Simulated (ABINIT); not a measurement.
# GaF (P4/mmm) in ABINIT: equation of state

Aim: energy against volume of GaF in PBE, for its equilibrium volume and stiffness.

All numbers are computed with ABINIT 10.8.3 (patched build); they aren't measurements. Logs are shortened: lines on timing, memory, paths and dates and some standing lists are left out, and cuts for length are marked. The log counts tension as positive stress, the text compression.

## Step 1: The crystal as given

Symmetry: P4/mmm, No. 123, tetragonal system. Conventional cell: a = 2.888 Å, b = 2.888 Å, c = 3.916 Å, α = 90.00°, β = 90.00°, γ = 90.00°. Ga (site symmetry 4/mmm) has 8 F at 2.83 Å and 4 Ga at 2.89 Å as nearest neighbours. Around F (site symmetry 4/mmm) lie 8 Ga at 2.83 Å and 4 F at 2.89 Å.

The cell was built by a generator and needn't be a form met in nature.

## Step 2: Equation of state, PBE

run.abi reads:

```
# Datasets: one volume each
ndtset 7
getwfk -1
scalecart1 3*0.9795861087
scalecart2 3*0.9864848297
scalecart3 3*0.9932883884
scalecart4 3*1.0000000000
scalecart5 3*1.0066227096
scalecart6 3*1.0131594038
scalecart7 3*1.0196128224

# Pseudopotentials
pp_dirpath "./"
pseudos "Ga.GGA_PBE-JTH.xml, F.GGA_PBE-JTH.xml"

# Structure
acell 3*1.0
rprim
     5.4568772814     0.0000000000     0.0000000000
     0.0000000000     5.4568772814     0.0000000000
     0.0000000000     0.0000000000     7.4004148692
ntypat 2
znucl 31 9
natom 2
typat 1 2
xred
     0.0000000000     0.0000000000     0.0000000000
     0.5000000000     0.5000000000     0.5000000000

# Plane-wave basis
ecut 23.0
pawecutdg 45.0
pawxcdev 0

# k points
kptopt 1
ngkpt 9 9 7
nshiftk 1
shiftk 0.0 0.0 0.0

# Exchange and correlation
ixc 11

# Bands and occupations
nband 14
occopt 3
tsmear 0.05 eV

# SCF cycle
nstep 100
tolvrs 1.0e-9

# Output
iomode 3
prtwf 1
prtden 0
prteig 0
prtebands 0
enunit 2
```

Potentials or basis: JTH PAW PBE v2.0.

Run with:

```console
> abinit run.abi > log 2>&1
```

run.abo:

```text
.Version 10.8.3 of ABINIT
 DATASET    1 : space group P4/m m m (#123); Bravais tP (primitive tetrag.)
================================================================================
 Values of the parameters that define the memory need for DATASET  1.
     intxc =       0    ionmov =       0      iscf =      17    lmnmax =      18
     lnmax =       6     mgfft =      32  mpssoang =       3    mqgrid =    3001
     natom =       2  nloc_mem =       2    nspden =       1   nspinor =       1
    nsppol =       1      nsym =      16    n1xccc =       1    ntypat =       2
    occopt =       3   xclevel =       2
       mpw =        1103          nfft =       18432          nkpt =          60
 PAW method is used; the additional fine FFT grid is defined by:
   mgfftf=        45    nfftf =     58320
================================================================================
================================================================================
[... 71 lines left out ...]
 DATASET    7 : space group P4/m m m (#123); Bravais tP (primitive tetrag.)
================================================================================
 Values of the parameters that define the memory need for DATASET  7.
     intxc =       0    ionmov =       0      iscf =      17    lmnmax =      18
     lnmax =       6     mgfft =      36  mpssoang =       3    mqgrid =    3001
     natom =       2  nloc_mem =       2    nspden =       1   nspinor =       1
    nsppol =       1      nsym =      16    n1xccc =       1    ntypat =       2
    occopt =       3   xclevel =       2
       mpw =        1250          nfft =       26244          nkpt =          60
 PAW method is used; the additional fine FFT grid is defined by:
   mgfftf=        48    nfftf =     62208
================================================================================
================================================================================

--------------------------------------------------------------------------------
------------- Echo of variables that govern the present computation ------------
--------------------------------------------------------------------------------
 -outvars: echo values of preprocessed input variables --------
            acell      1.0000000000E+00  1.0000000000E+00  1.0000000000E+00 Bohr
              amu      6.97230000E+01  1.89984032E+01
             ecut      2.30000000E+01 Hartree
           enunit           2
           getwfk          -1
                       outvar_i_n : Printing only first  50 k-points.
              ixc          11
           jdtset        1    2    3    4    5    6    7
                       outvar_i_n : Printing only first  50 k-points.
         kptrlatt        9    0    0      0    9    0      0    0    7
          kptrlen1     4.81093306E+01
          kptrlen2     4.84481399E+01
          kptrlen3     4.87822756E+01
          kptrlen4     4.91118955E+01
          kptrlen5     4.94371494E+01
          kptrlen6     4.97581788E+01
          kptrlen7     5.00751184E+01
            natom           2
            nband          14
           ndtset           7
            ngfft1         24      24      32
            ngfft2         24      24      32
            ngfft3         24      24      32
            ngfft4         24      24      32
            ngfft5         24      24      36
            ngfft6         24      24      36
            ngfft7         27      27      36
          ngfftdg1         36      36      45
          ngfftdg2         36      36      48
          ngfftdg3         36      36      48
          ngfftdg4         36      36      48
          ngfftdg5         36      36      48
          ngfftdg6         36      36      48
          ngfftdg7         36      36      48
             nkpt          60
            nstep         100
             nsym          16
           ntypat           2
                       prtocc : prtvol=0, do not print more k-points.
           occopt           3
        pawecutdg      4.50000000E+01 Hartree
         pawxcdev           0
           prtden           0
        prtebands           0
           prteig           0
            rprim1     5.3454811817E+00  0.0000000000E+00  0.0000000000E+00
[... 14 lines left out ...]
            rprim6     5.5286865330E+00  0.0000000000E+00  0.0000000000E+00
                       0.0000000000E+00  5.5286865330E+00  0.0000000000E+00
                       0.0000000000E+00  0.0000000000E+00  7.4977999168E+00
            rprim7     5.5639020464E+00  0.0000000000E+00  0.0000000000E+00
                       0.0000000000E+00  5.5639020464E+00  0.0000000000E+00
                       0.0000000000E+00  0.0000000000E+00  7.5455578917E+00
          spgroup         123
           tolvrs      1.00000000E-09
           tsmear      1.83746611E-03 Hartree
            typat      1  2
           useylm           1
                       outvars : Printing only first  50 k-points.
           xangst1     0.0000000000E+00  0.0000000000E+00  0.0000000000E+00
                       1.4143534104E+00  1.4143534104E+00  1.9180937134E+00
           xangst2     0.0000000000E+00  0.0000000000E+00  0.0000000000E+00
                       1.4243139738E+00  1.4243139738E+00  1.9316018607E+00
           xangst3     0.0000000000E+00  0.0000000000E+00  0.0000000000E+00
                       1.4341371393E+00  1.4341371393E+00  1.9449236739E+00
           xangst4     0.0000000000E+00  0.0000000000E+00  0.0000000000E+00
                       1.4438275490E+00  1.4438275490E+00  1.9580654487E+00
           xangst5     0.0000000000E+00  0.0000000000E+00  0.0000000000E+00
                       1.4533895996E+00  1.4533895996E+00  1.9710331475E+00
           xangst6     0.0000000000E+00  0.0000000000E+00  0.0000000000E+00
                       1.4628274588E+00  1.4628274588E+00  1.9838324226E+00
           xangst7     0.0000000000E+00  0.0000000000E+00  0.0000000000E+00
                       1.4721450823E+00  1.4721450823E+00  1.9964686386E+00
            xcart1     0.0000000000E+00  0.0000000000E+00  0.0000000000E+00
                       2.6727405909E+00  2.6727405909E+00  3.6246718022E+00
            xcart2     0.0000000000E+00  0.0000000000E+00  0.0000000000E+00
                       2.6915633278E+00  2.6915633278E+00  3.6501985010E+00
            xcart3     0.0000000000E+00  0.0000000000E+00  0.0000000000E+00
                       2.7101264203E+00  2.7101264203E+00  3.6753730795E+00
            xcart4     0.0000000000E+00  0.0000000000E+00  0.0000000000E+00
                       2.7284386407E+00  2.7284386407E+00  3.7002074346E+00
            xcart5     0.0000000000E+00  0.0000000000E+00  0.0000000000E+00
                       2.7465082975E+00  2.7465082975E+00  3.7247128339E+00
            xcart6     0.0000000000E+00  0.0000000000E+00  0.0000000000E+00
                       2.7643432665E+00  2.7643432665E+00  3.7488999584E+00
            xcart7     0.0000000000E+00  0.0000000000E+00  0.0000000000E+00
                       2.7819510232E+00  2.7819510232E+00  3.7727789459E+00
             xred      0.0000000000E+00  0.0000000000E+00  0.0000000000E+00
                       5.0000000000E-01  5.0000000000E-01  5.0000000000E-01
            znucl       31.00000    9.00000

================================================================================

 chkinp: Checking input parameters for consistency, jdtset=   1.

 chkinp: Checking input parameters for consistency, jdtset=   2.
[... 40 lines left out ...]
 getcut: wavevector=  0.0000  0.0000  0.0000  ngfft=  36  36  45
         ecut(hartree)=     45.000   => boxcut(ratio)=   2.00994

--- Pseudopotential description ------------------------------------------------
- pspini: atom type   1  psp file is ./Ga.GGA_PBE-JTH.xml
 Pseudopotential format is: paw10
 basis_size (lnmax)=  6 (lmn_size= 18), orbitals=   0   0   1   1   2   2
 Spheres core radius: rc_sph= 2.10359248
 Shapefunction is BESSEL type: shapef(r,l)=aa(1,l)*jl(q(1,l)*r)+aa(2,l)*jl(q(2,l)*r)
 Radius for shape functions =  1.80829011
 Compensation charge density is not taken into account in XC energy/potential

- pspini: atom type   2  psp file is ./F.GGA_PBE-JTH.xml
 Pseudopotential format is: paw10
 basis_size (lnmax)=  4 (lmn_size=  8), orbitals=   0   0   1   1
 Spheres core radius: rc_sph= 1.40288605
 Shapefunction is SIN type: shapef(r)=[sin(pi*r/rshp)/(pi*r/rshp)]**2
 Radius for shape functions =  1.20455331
 Compensation charge density is not taken into account in XC energy/potential

   5.86663788E+02                                ecore*ucvol(ha*bohr**3)
--------------------------------------------------------------------------------

================================================================================

--- !BeginCycle
iteration_state: {dtset: 1, }
solver: {iscf: 17, nstep: 100, nline: 4, wfoptalg: 10, }
tolerances: {tolvrs: 1.00E-09, }
...
[... 1289 lines left out ...]
-Cartesian components of stress tensor (GPa)         [Pressure= -5.4297E+00 GPa]
- sigma(1 1)=  2.85320345E-01  sigma(3 2)=  0.00000000E+00
- sigma(2 2)=  2.85320345E-01  sigma(3 1)=  0.00000000E+00
- sigma(3 3)=  1.57184133E+01  sigma(2 1)=  0.00000000E+00

== END DATASET(S) ==============================================================
================================================================================

 -outvars: echo values of variables after computation  --------
            acell      1.0000000000E+00  1.0000000000E+00  1.0000000000E+00 Bohr
           etotal1    -1.0347477076E+02
           etotal2    -1.0347446884E+02
           etotal3    -1.0347405114E+02
           etotal4    -1.0347353158E+02
           etotal5    -1.0347292550E+02
           etotal6    -1.0347223976E+02
           etotal7    -1.0347148406E+02
            fcart1    -0.0000000000E+00 -0.0000000000E+00 -0.0000000000E+00
                      -0.0000000000E+00 -0.0000000000E+00 -0.0000000000E+00
            fcart2    -0.0000000000E+00 -0.0000000000E+00 -0.0000000000E+00
                      -0.0000000000E+00 -0.0000000000E+00 -0.0000000000E+00
            fcart3    -0.0000000000E+00 -0.0000000000E+00 -0.0000000000E+00
                      -0.0000000000E+00 -0.0000000000E+00 -0.0000000000E+00
            fcart4    -0.0000000000E+00 -0.0000000000E+00 -0.0000000000E+00
                      -0.0000000000E+00 -0.0000000000E+00 -0.0000000000E+00
            fcart5    -0.0000000000E+00 -0.0000000000E+00 -0.0000000000E+00
                      -0.0000000000E+00 -0.0000000000E+00 -0.0000000000E+00
[... 38 lines left out ...]
                       0.0000000000E+00  0.0000000000E+00  0.0000000000E+00
           xangst1     0.0000000000E+00  0.0000000000E+00  0.0000000000E+00
                       1.4143534104E+00  1.4143534104E+00  1.9180937134E+00
           xangst2     0.0000000000E+00  0.0000000000E+00  0.0000000000E+00
                       1.4243139738E+00  1.4243139738E+00  1.9316018607E+00
           xangst3     0.0000000000E+00  0.0000000000E+00  0.0000000000E+00
                       1.4341371393E+00  1.4341371393E+00  1.9449236739E+00
           xangst4     0.0000000000E+00  0.0000000000E+00  0.0000000000E+00
                       1.4438275490E+00  1.4438275490E+00  1.9580654487E+00
           xangst5     0.0000000000E+00  0.0000000000E+00  0.0000000000E+00
                       1.4533895996E+00  1.4533895996E+00  1.9710331475E+00
           xangst6     0.0000000000E+00  0.0000000000E+00  0.0000000000E+00
                       1.4628274588E+00  1.4628274588E+00  1.9838324226E+00
           xangst7     0.0000000000E+00  0.0000000000E+00  0.0000000000E+00
                       1.4721450823E+00  1.4721450823E+00  1.9964686386E+00
             xred      0.0000000000E+00  0.0000000000E+00  0.0000000000E+00
                       5.0000000000E-01  5.0000000000E-01  5.0000000000E-01
 Calculation completed.
```

Wall time 2.7 min (1 thread of Arm Neoverse V1, shared host); peak memory 0.16 GiB.

What came out:

```
Equilibrium volume                        : 14.80 Å³/atom (rough: see the caveat)
Bulk modulus at fixed shape and positions : 48 GPa (rough)
```

Energy against volume, from the lowest point:
```tsv
volume (Å³/atom)	energy (meV/atom)
15.348	0.00
15.674	4.11
16.001	9.79
16.327	16.86
16.654	25.11
16.981	34.44
17.307	44.72
```

Caveat: pressures at fixed basis lie under the slope of the energies; the minimum lies near or beyond the end of the volumes run; the cell was scaled at fixed shape and fractional positions, which overstates the stiffness of a crystal with free parameters, most of all of layers and chains.
